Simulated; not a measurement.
**CaIr₂S₄ (Fd-3m) at 2 levels of theory**

One geometry, relaxed with PBE; plane waves with PAW potentials, scalar-relativistic. No spin polarisation. Gaps are the least over mesh and band path; pressure is positive in compression.

```cif
data_structure
_symmetry_space_group_name_H-M 'Fd-3m:1'
_symmetry_Int_Tables_number 227
_cell_length_a 10.4972
_cell_length_b 10.4972
_cell_length_c 10.4972
_cell_angle_alpha 90.000
_cell_angle_beta 90.000
_cell_angle_gamma 90.000
_cell_volume 1156.69
loop_
_atom_site_label
_atom_site_type_symbol
_atom_site_symmetry_multiplicity
_atom_site_Wyckoff_symbol
_atom_site_fract_x
_atom_site_fract_y
_atom_site_fract_z
_atom_site_occupancy
Ca1 Ca 8 b 0.25000 0.75000 0.25000 1
Ir1 Ir 16 c 0.62500 0.87500 0.37500 1
S1 S 32 e 0.39748 0.89748 0.39748 1
```

```json
{"level": "PBE", "cutoff (eV)": "420", "k mesh": "6×6×6", "gap (eV)": "1.32", "pressure (GPa)": "0.0"}
```

Task: What comes out on the same cell with r2SCAN?

Result:
```
 level  cutoff (eV)  k mesh  gap (eV)  pressure (GPa)
r2SCAN          500   6×6×6      1.62            -1.3
```

Spin-orbit coupling matters for the bands of heavy elements and is left out.

It was reached by relaxing an invented guess, and it needn't be the stable form of this composition.

Wall times with 14 atoms in the input, where recorded: PBE cell relaxation (2 runs), 29 to 54 s each; PBE single point, 75 s; r2SCAN single point, 2 min. They ran on one thread of Intel Xeon 6975P-C (Granite Rapids). The times give a sense of scale, and aren't a controlled comparison. The hosts were shared, and the program was a development build.
